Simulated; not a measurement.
# Bands, cutoff and cost in G0W0 for Ta2O5 (Pmmm)

Wanted: a G0W0 gap for Ta2O5 (Pmmm) that is converged in bands and cutoff, or an estimate of the limit.

Calculated with an electronic-structure code; G0W0 on PBE, plane waves, PAW.

## (1) Starting point

The structure is orthorhombic, space group Pmmm (No. 47). The conventional cell has a = 3.677 Å, b = 3.897 Å, c = 6.217 Å, α = 90.00°, β = 90.00°, γ = 90.00°. Nearest to Ta lie 6 O at 1.95 to 2.16 Å. Nearest to Ta lie 6 O at 1.84 to 1.98 Å. O has 3 Ta at 1.98 to 2.16 Å nearest. Nearest to O lie 2 Ta at 1.95 Å. Nearest to O lie 2 Ta at 1.84 Å. Nearest to O lie 2 Ta at 1.95 Å. Farther neighbours and most contacts between anions are not listed.

Structure file:

```cif
data_structure
_symmetry_space_group_name_H-M 'P 1'
_symmetry_Int_Tables_number 1
_cell_length_a 3.6770
_cell_length_b 3.8970
_cell_length_c 6.2170
_cell_angle_alpha 90.000
_cell_angle_beta 90.000
_cell_angle_gamma 90.000
_cell_volume 89.09
loop_
_atom_site_label
_atom_site_type_symbol
_atom_site_fract_x
_atom_site_fract_y
_atom_site_fract_z
_atom_site_occupancy
Ta1 Ta 0.50000 0.00000 0.50000 1
Ta2 Ta 0.00000 0.00000 0.00000 1
O3 O 0.00000 0.00000 0.31900 1
O4 O 0.00000 0.00000 0.68100 1
O5 O 0.50000 0.50000 0.50000 1
O6 O 0.50000 0.00000 0.00000 1
O7 O 0.00000 0.50000 0.00000 1
```

The cell and positions come from the Crystallography Open Database and are kept as given unless a step says otherwise. Spin-orbit coupling is left out unless a step names it. The default PAW set here is soft_2. Its files were made with PBE.

## (2) 94 empty bands, screening to 60 eV

G0W0 replaces the xc potential by the self-energy, built once from these orbitals. Only a window of levels is corrected, while the sums run over the empty bands that the input names.

input.yaml

```yaml
crystal:
  lattice:
    - [3.677, 0.0, 0.0]
    - [0.0, 3.897, 0.0]
    - [0.0, 0.0, 6.217]
  atoms:
    - { symbol: Ta, position: [0.5, 0.0, 0.5] }
    - { symbol: Ta, position: [0.0, 0.0, 0.0] }
    - { symbol: O, position: [0.0, 0.0, 0.319] }
    - { symbol: O, position: [0.0, 0.0, 0.681] }
    - { symbol: O, position: [0.5, 0.5, 0.5] }
    - { symbol: O, position: [0.5, 0.0, 0.0] }
    - { symbol: O, position: [0.0, 0.5, 0.0] }
kpoints:
  mp_grid: { grid: [4, 4, 4] }
hamiltonian:
  xc: pbe
scf:
  occupations: { method: fixed }
gw:
  n_empty_bands: 94
  ecut_chi: 60
  qp_bands: [v2, c2]
  qp_kpoints: band_edges
  screening: { model: contour_deformation }
```

The run is started by

```sh
dft run input.yaml --threads 3 --pin off --max-ram 64512MiB --backend cuda --events-out ev --progress --plain --runs-dir out --devices 1 --max-vram 24GiB  # rebuilt from the run's record
```

Numbers of over 12 decimals in the logs are rounded to 6 here.

Output:

```text
GPUs: using 1 of 1 available (devices: 1).
Engine: dft, x86_64-unknown-linux-gnu
Pseudopotentials: kind: paw
Pseudopotential: Ta, paw, valence charge 13, recommended cutoff 420 eV (normal), Ta.paw
Pseudopotential: O, paw, valence charge 6, recommended cutoff 420 eV (normal), O.paw
Functional definition: PBE
  parameter kappa = 0.804
  parameter beta = 0.066725
  exchange = pbe_x(kappa = kappa, mu = beta*pi^2/3)
  correlation = pbe_c(beta = beta)
device memory: the entry about to start is reckoned to put 1.2 GiB on a device that reports 61.4 GiB free (of which the cap on the GPU budget leaves the run 24.0 GiB)
GPU FFT provider: cuFFT
GPU libraries: cuBLAS 13.8.2, cuFFT 12.4.0, cuSOLVER 12.3.4
Crystal: 7 atoms, lattice volume = 89.085 Å³
Basis set: ecut = 420 eV, 1749 PW (Γ)
Bands: 35, of which v1, the nominal top of the filled ones, is band 28 counted from 1 (27 counted from 0)
Symmetry: 8 space group operations
Space group: Pmmm (ITA 47), of the structure as read, at distance tolerance 4.5e-5 Å
k-points: 27 of 64
Non-local potential: Ta, projectors of the file, l = 0: 3, l = 1: 2, l = 2: 2, l = 3: 1
Non-local potential: O, projectors of the file, l = 0: 2, l = 1: 2, l = 2: 1
PAW form: soft (Blöchl's): semilocal exchange-correlation on the pseudo side does not see the compensation charge
PAW one-centre angular grid: Ta, 590 points (default); XC on 64 Gauss nodes
PAW one-centre angular grid: O, 110 points (default); XC on 64 Gauss nodes
Initial density: superposition of atomic densities (neutral atoms: chi_scale 0, normalization atom), corrected by the library's trained network
Initial wavefunctions: pseudopotential atomic-orbital guess
GPU buffer pool allocated for 30375 grid points (all kernels)
GPU transforms: local potential and band sums: pruned to the plane-wave sphere, on 25×27×45
Functional: x = pbe(κ = 0.804, μ = 0.219515), c = pbe(β = 0.066725)
SCF iter   1: F=—  HF=-22706.716615 eV  |F-HF|=—  |Δ(HF+E_count)|=         —  Δρ=8.38e-3  dr2=7.73e-2  ethr=1.77e-3  ⟨swp⟩=4.6  Hψ=3578  notcnv=0  defer=124
preconditioner: auto → Resta (q_TF=auto, 2.525 Å⁻¹)  ε∞=6.2  [insulator: Δε(μ)=0.537 eV  Ē_g=10.895 eV  n_scr=20 (ndim 8)  ℏωp=24.9 eV  f_vac=0.093  ε∞_Penn≈6.2]
SCF iter   2: F=—  HF=-22706.702765 eV  |F-HF|=—  |Δ(HF+E_count)|=   1.38e-2  Δρ=4.17e-3  dr2=1.34e-2  ethr=1.38e-4  ⟨swp⟩=2.1  Hψ=1513  notcnv=0  defer=135
SCF iter   3: F=—  HF=-22706.701057 eV  |F-HF|=—  |Δ(HF+E_count)|=   1.71e-3  Δρ=2.06e-3  dr2=4.78e-3  ethr=2.39e-5  ⟨swp⟩=2.0  Hψ=1302  notcnv=0  defer=135
SCF iter   4: F=—  HF=-22706.700506 eV  |F-HF|=—  |Δ(HF+E_count)|=   5.51e-4  Δρ=4.84e-4  dr2=2.55e-4  ethr=8.54e-6  ⟨swp⟩=2.9  Hψ=1333  notcnv=0  defer=135
SCF iter   5: F=—  HF=-22706.700562 eV  |F-HF|=—  |Δ(HF+E_count)|=   5.54e-5  Δρ=4.37e-4  dr2=1.44e-4  ethr=4.56e-7  ⟨swp⟩=2.0  Hψ=1587  notcnv=0  defer=124
SCF iter   6: F=—  HF=-22706.700546 eV  |F-HF|=—  |Δ(HF+E_count)|=   1.61e-5  Δρ=9.45e-5  dr2=7.30e-6  ethr=2.56e-7  ⟨swp⟩=2.0  Hψ=1343  notcnv=0  defer=81
SCF iter   7: F=—  HF=-22706.700552 eV  |F-HF|=—  |Δ(HF+E_count)|=   6.74e-6  Δρ=7.16e-5  dr2=3.80e-6  ethr=1.30e-8  ⟨swp⟩=2.0  Hψ=1445  notcnv=0  defer=81
SCF iter   8: F=—  HF=-22706.700552 eV  |F-HF|=—  |Δ(HF+E_count)|=   3.32e-7  Δρ=1.43e-5  dr2=1.56e-7  ethr=6.78e-9  ⟨swp⟩=2.0  Hψ=1352  notcnv=0  defer=81
SCF iter   9: F=-22706.700552 eV  HF=-22706.700552 eV  |F-HF|=1.69e-8  |Δ(HF+E_count)|=   2.07e-7  Δρ=3.67e-6  dr2=1.42e-8  ethr=1.79e-10  ⟨swp⟩=8.7  Hψ=2802  notcnv=0
SCF 1 converged in 9 iterations: F = -22706.700552 eV  dr2 = 1.42e-8
  greatest PAW one-centre occupation: 0.999 electrons in one spin orbital (limit 2), on the Ta atom at site 1 (counted from 0), in its partial waves of l = 0
device memory: the entry about to start is reckoned to put 1.2 GiB (of the 1.3 GiB reckoned in all, the device holds 0.1 GiB already) on a device that reports 61.2 GiB free (of which the cap on the GPU budget leaves the run 23.9 GiB)
NSCF: frozen V_eff on 27 k-points, pencils in batches of 32, up to order 140
the band table was solved once the SCF had ended and its energy, with any forces and stress, was formed, with the checks that follow a solve (3833 applications of the Hamiltonian). They found nothing against the state; the energy, forces and stress were not computed again (output.eigenvalues in the input reference)
device memory: the entry about to start is reckoned to put 2.9 GiB on a device that reports 61.3 GiB free (of which the cap on the GPU budget leaves the run 24.0 GiB)
NSCF: frozen V_eff on 27 k-points
G₀W₀ screening: q 1/27
[... further progress lines ...]
SCF converged after 9 iterations
Free energy (F): -22706.700552 eV
Harris-Foulkes:  -22706.700552 eV  (|F-HF|=1.69e-8)
Internal energy: -22706.700552 eV  (E = F + TS)
E sigma→0 (E₀):  -22706.700552 eV
Fermi energy:    9.269256 eV
--- Per-component energies (eV) ---
  E_band       = -474.509120
  E_kinetic    = 1603.663600
  E_local      = -3738.937922  (includes V_loc(G=0)·N_el)
  E_nonlocal   = 268.499908
  E_hartree    = 1336.486660
  E_xc         = -803.196276
  E_vxc        = -875.089871  (∫ρ·V_xc dr)
  E_paw        = -17584.759772  (= ΣΔE_a)
  E_vpaw       = -405.633645  (= ΣTr[D̂ρ^β])
  E_aug_tail   = 0.012638  (compensation charges beyond the density's cutoff)
  E_ewald      = -3788.469389
  E_smearing   = -0.000000  (= −TS)
  E_closure    = -0.000000  (closes the sum)
  Σ components = -22706.700552   (vs F -22706.700552, Δ=0.00e0)
--- Band table (eV; the first three rows and the last of 27) ---
  k-point 0: bands = [... 24 lower, 7.6733, 8.3569, 8.4412, 8.6319, 9.6019, 10.0209, 10.3781, 11.4622, ... 3 higher]
  k-point 1: bands = [... 24 lower, 7.2615, 8.1055, 8.4277, 8.6300, 10.0288, 10.0476, 10.5153, 11.6566, ... 3 higher]
  k-point 2: bands = [... 24 lower, 7.2158, 8.0109, 8.4155, 8.6278, 10.0368, 10.4916, 10.6709, 11.6430, ... 3 higher]
  k-point 26: bands = [... 24 lower, 6.0450, 6.6850, 8.3409, 9.2693, 10.1590, 12.4002, 12.5805, 13.3917, ... 3 higher]
--- G₀W₀: contour deformation, 8 samples at zero and on the imaginary axis and 1 off it, 64 q-points, 94 empty bands' worth ---
  eigenvalues of the whole cell's RPA ε∞ on this k-mesh (on a slab, of 1 + 4πα/V) = 5.6045, 6.9190, 9.8623; static W/v taken at q = 0 is 0.121680
  gw.qp_kpoints: band_edges: 13 of 27 stored k-points solved, in 1 pass; an edge of the gap read off the rows below is read off those points alone
    valence top: of the k-points left out ik 17 came nearest to being solved in a further pass, in band 28 (counted from 1, as in the quasiparticle table): it holds the edge there only if its correction is more favourable than any solved in that band by at least 0.552 eV; those differ by 0.130 eV
    conduction bottom: of the k-points left out ik 12 came nearest to being solved in a further pass, in band 29 (counted from 1, as in the quasiparticle table): it holds the edge there only if its correction is more favourable than any solved in that band by at least 0.433 eV; those differ by 0.145 eV
    ik  band        ε_KS         Σx   Σc(E_QP)       V_xc       Z   E_QP_lin       E_QP  E_QP is
     0    27      8.4412   -27.8673     5.1433   -22.6407  0.7274     8.3576     8.3580  root
     0    28      8.6319   -26.2729     5.2037   -20.9385  0.7033     8.5002     8.5012  root
     0    29      9.6019   -11.3188    -4.9440   -16.9943  0.7534    10.3388    10.3334  root
     0    30     10.0209   -13.4450    -4.4861   -18.8506  0.7652    10.9510    10.9402  root
     3    27      7.8384   -27.0181     4.9727   -22.0787  0.7270     7.8715     7.8716  root
     3    28      8.2610   -25.3774     4.8744   -20.4372  0.7051     8.1949     8.1952  root
     3    29      9.7441   -11.3356    -5.0301   -17.1070  0.7485    10.4917    10.4853  root
     3    30     11.4893   -13.4474    -4.6640   -19.1851  0.7774    12.5733    12.5629  root
     6    27      7.8749   -27.3396     4.9658   -22.4334  0.7326     7.9342     7.9345  root
     6    28      8.4526   -25.9176     5.0670   -20.8214  0.7096     8.4235     8.4235  root
     6    29      9.8392   -11.3528    -5.1433   -17.2529  0.7441    10.6027    10.5960  root
     6    30     11.5168   -13.4791    -4.6832   -19.2421  0.7768    12.6067    12.5965  root
     9    27      8.1567   -27.7492     5.0948   -22.5274  0.7240     8.0285     8.0296  root
     9    28      8.3013   -25.3348     4.8711   -20.3805  0.7072     8.2178     8.2181  root
     9    29      9.9385   -12.6893    -4.9588   -18.4728  0.7377    10.7769    10.7632  root
     9    30      9.9549   -13.7186    -4.3239   -18.9172  0.7520    10.8400    10.8295  root
    15    27      8.4291   -25.8176     5.0575   -20.7134  0.7081     8.3824     8.3825  root
    15    28      8.6927   -26.0202     5.2002   -20.7090  0.6994     8.5807     8.5817  root
    15    29     10.0310   -12.4797    -5.1709   -18.4833  0.7354    10.8789    10.8638  root
    15    30     12.7397   -15.3796    -5.1933   -21.6769  0.7013    13.8866    13.8438  root
    18    27      8.0627   -27.8863     5.1795   -22.5562  0.7224     7.9100     7.9121  root
    18    28      8.1184   -24.6056     4.8695   -19.5773  0.6921     7.9593     7.9596  root
    18    29      9.4590   -12.9108    -4.3821   -18.1118  0.7619    10.2839    10.2778  root
    18    30      9.5801   -12.2854    -5.1008   -18.2121  0.7456    10.4163    10.4060  root
[...]
25    27      8.3718   -25.8770     5.0652   -20.7749  0.7068     8.3349     8.3350  root
    25    28      9.2690   -26.5029     5.2052   -21.2524  0.7122     9.2236     9.2238  root
    25    29      9.9029   -12.5744    -5.3117   -18.7456  0.7350    10.7761    10.7623  root
    25    30     12.4825   -16.0663    -4.6861   -21.8835  0.7462    13.6369    13.6136  root
    26    27      8.3409   -25.9969     5.0845   -20.8945  0.7074     8.3230     8.3230  root
    26    28      9.2693   -26.5051     5.2067   -21.2532  0.7122     9.2239     9.2241  root
    26    29     10.1590   -12.8318    -5.4564   -19.1649  0.7248    11.0511    11.0356  root
    26    30     12.4002   -15.9862    -4.7672   -21.8876  0.7481    13.5567    13.5343  root
```

It took 7.3 s on 1 × NVIDIA H100 80GB HBM3 (shared by 3 runs) with 3 threads of AMD EPYC 7R13 (Zen 3), shared host; peak memory 1.2 GiB.

In the SCF lines HF is the Harris–Foulkes energy and dr2 the Hartree energy of the density residual, in eV; the loop may stop once dr2 is under the threshold and the program's other checks hold. Hψ counts applications of the Hamiltonian.

This step gave:

* bands summed: 122
* RPA ε∞ on this mesh (eigenvalues): 5.605, 6.919, 9.862
* plane waves in the screening matrix: 103
* q-points in the mesh: 64
* G0W0 gap on the mesh: 1.054 eV
* k of the valence top: -0.5, -0.5, -0.5
* k of the conduction bottom: -0.5, 0, 0
* starting gap on the mesh: 0.1898 eV
* Z at the valence top: 0.7122
* Z at the conduction bottom: 0.7619
* least direct G0W0 gap on the computed points: 1.244 eV

The gap on the mesh goes from 0.19 eV to 1.05 eV, a correction of +0.86 eV. Between the two edge states, bare exchange in place of the xc potential would open the gap by 10.45 eV, and correlation takes back 9.59 eV.

## (3) 265 empty bands, screening to 120 eV

Bands and screening cutoff are moved together, since each hides the error of the other.

Changes to input.yaml since step 2:

```diff
@@ -20,4 +20,4 @@
 gw:
-  n_empty_bands: 94
-  ecut_chi: 60
+  n_empty_bands: 265
+  ecut_chi: 120
   qp_bands: [v2, c2]
```

Output:

```text
GPUs: using 1 of 1 available (devices: 1).
[...]
GPU FFT provider: cuFFT
GPU libraries: cuBLAS 13.8.2, cuFFT 12.4.0, cuSOLVER 12.3.4
Crystal: 7 atoms, lattice volume = 89.085 Å³
Basis set: ecut = 420 eV, 1749 PW (Γ)
Bands: 35, of which v1, the nominal top of the filled ones, is band 28 counted from 1 (27 counted from 0)
Symmetry: 8 space group operations
[...]
k-points: 27 of 64
[...]
GPU buffer pool allocated for 30375 grid points (all kernels)
[...]
SCF iter   1: F=—  HF=-22706.716615 eV  |F-HF|=—  |Δ(HF+E_count)|=         —  Δρ=8.38e-3  dr2=7.73e-2  ethr=1.77e-3  ⟨swp⟩=4.6  Hψ=3578  notcnv=0  defer=124
[...]
SCF iter   9: F=-22706.700552 eV  HF=-22706.700552 eV  |F-HF|=1.69e-8  |Δ(HF+E_count)|=   2.07e-7  Δρ=3.67e-6  dr2=1.42e-8  ethr=1.79e-10  ⟨swp⟩=8.7  Hψ=2802  notcnv=0
SCF 1 converged in 9 iterations: F = -22706.700552 eV  dr2 = 1.42e-8
[...]
NSCF: frozen V_eff on 27 k-points, pencils in batches of 32, up to order 140
[...]
NSCF: frozen V_eff on 27 k-points
G₀W₀ screening: q 1/27
[... further progress lines ...]
SCF converged after 9 iterations
Free energy (F): -22706.700552 eV
[...]
Internal energy: -22706.700552 eV  (E = F + TS)
E sigma→0 (E₀):  -22706.700552 eV
Fermi energy:    9.269256 eV
[...]
--- Band table (eV; the first three rows and the last of 27) ---
  k-point 0: bands = [... 24 lower, 7.6733, 8.3569, 8.4412, 8.6319, 9.6019, 10.0209, 10.3781, 11.4622, ... 3 higher]
[...]
0    27      8.4412   -27.8673     4.7925   -22.6407  0.7231     8.0176     8.0071  root
     0    28      8.6319   -26.2729     4.9329   -20.9385  0.6951     8.2467     8.2304  root
     0    29      9.6019   -11.3188    -5.1820   -16.9943  0.7487    10.0890    10.0955  root
     0    30     10.0209   -13.4450    -4.8171   -18.8506  0.7601    10.6065    10.6093  root
     3    27      7.8384   -27.0181     4.6643   -22.0787  0.7193     7.5557     7.5632  root ?
     3    28      8.2610   -25.3774     4.6275   -20.4372  0.6968     7.9333     7.9483  root
     3    29      9.7441   -11.3356    -5.2724   -17.1070  0.7443    10.2378    10.2430  root
     3    30     11.4893   -13.4474    -5.0139   -19.1851  0.7727    12.2110    12.2130  root
     6    27      7.8749   -27.3396     4.6425   -22.4334  0.7252     7.6042     7.6112  root ?
     6    28      8.4526   -25.9176     4.8153   -20.8214  0.7016     8.1625     8.1718  root
[...]
9    28      8.3013   -25.3348     4.6273   -20.3805  0.6997     7.9477     7.9743  root ?
[...]
15    28      8.6927   -26.0202     4.9812   -20.7090  0.6905     8.3291     8.3627  root ?
[...]
21    27      8.3635   -25.4955     4.7543   -20.4256  0.6972     8.0291     8.0480  root ?
[...]
22    27      8.1638   -25.1086     4.6731   -20.0509  0.6881     7.8124     7.7792  root ?
[...]
25    30     12.4825   -16.0663    -4.9868   -21.8835  0.7388    13.3211    13.3129  root
    26    27      8.3409   -25.9969     4.8334   -20.8945  0.6992     8.0634     8.0719  root ?
    26    28      9.2693   -26.5051     4.9507   -21.2532  0.7037     8.9543     8.9681  root
    26    29     10.1590   -12.8318    -5.7411   -19.1649  0.7177    10.7525    10.7509  root
    26    30     12.4002   -15.9862    -5.0691   -21.8876  0.7402    13.2398    13.2323  root
```

Elapsed: 13 s, on 1 × NVIDIA H100 80GB HBM3 (shared by 3 runs) with 3 threads; peak memory 1.7 GiB.

Numbers from this step:

```yaml
bands_summed: 293
rpa_eps_infinity_on_this_mesh_eigenvalues: 5.558, 6.814, 9.781
plane_waves_in_the_screening_matrix: 287
q_points_in_the_mesh: 64
g0w0_gap_on_the_mesh: 1.013 eV
k_of_the_valence_top: -0.5, -0.5, -0.5
k_of_the_conduction_bottom: -0.5, 0, 0
starting_gap_on_the_mesh: 0.1898 eV
z_at_the_valence_top: 0.7037
z_at_the_conduction_bottom: 0.7564
least_direct_g0w0_gap_on_the_computed_points: 1.226 eV
```

Against the run with 4×4×4 mesh, 94 empty bands, screening to 60 eV, the gap moves by −0.04 eV.

## (4) 572 empty bands, screening to 200 eV

Changes to input.yaml since step 3:

```diff
@@ -20,4 +20,4 @@
 gw:
-  n_empty_bands: 265
-  ecut_chi: 120
+  n_empty_bands: 572
+  ecut_chi: 200.0
   qp_bands: [v2, c2]
```

Output:

```text
GPUs: using 1 of 1 available (devices: 1).
[...]
GPU FFT provider: cuFFT
GPU libraries: cuBLAS 13.8.2, cuFFT 12.4.0, cuSOLVER 12.3.4
Crystal: 7 atoms, lattice volume = 89.085 Å³
Basis set: ecut = 420 eV, 1749 PW (Γ)
Bands: 35, of which v1, the nominal top of the filled ones, is band 28 counted from 1 (27 counted from 0)
Symmetry: 8 space group operations
[...]
k-points: 27 of 64
[...]
3    30     11.4893   -13.4474    -5.1623   -19.1851  0.7710    12.0594    12.0647  root
[...]
26    27      8.3409   -25.9969     4.5954   -20.8945  0.6944     7.8362     7.8340  root
    26    28      9.2693   -26.5051     4.7011   -21.2532  0.6989     8.7155     8.7184  root
    26    29     10.1590   -12.8318    -5.8685   -19.1649  0.7154    10.6176    10.6235  root
    26    30     12.4002   -15.9862    -5.2558   -21.8876  0.7371    13.0461    13.0457  root
[key lines of the parts left out:]
SCF converged after 9 iterations
Free energy (F): -22706.700552 eV
Fermi energy:    9.269256 eV
```

The job ended after 34 s (1 × NVIDIA H100 80GB HBM3 (shared by 3 runs) with 3 threads; peak memory 3.1 GiB).

This step gave:

```yaml
bands_summed: 600
rpa_eps_infinity_on_this_mesh_eigenvalues: 5.541, 6.794, 9.766
plane_waves_in_the_screening_matrix: 575
g0w0_gap_on_the_mesh: 1.144 eV
k_of_the_valence_top: -0.5, -0.5, -0.5
k_of_the_conduction_bottom: -0.5, 0, 0
starting_gap_on_the_mesh: 0.1898 eV
least_direct_g0w0_gap_on_the_computed_points: 1.361 eV
```

Against the run with 4×4×4 mesh, 265 empty bands, screening to 120 eV, the gap moves by +0.13 eV.

[end of part 1 of 2]

[Paths, hosts, dates, memory and timing lines, banners, echoed tables and standing remarks are left out of the program output.]

[Logs are printed without paths, hosts, clocks, repeated set-up lines and the standing remarks that a program may print on its own settings, such as how far it seeks lower states.]

[Runs of the session that timed out or met a known fault of the program may be left out.]

[Cells called generated may have been cut or substituted from an entry of the Crystallography Open Database or the Materials Project.]

[Hosts, paths, dates, database ids (printed as entryN), source tags and the programs' standing remarks are cut or masked in the printed files.]
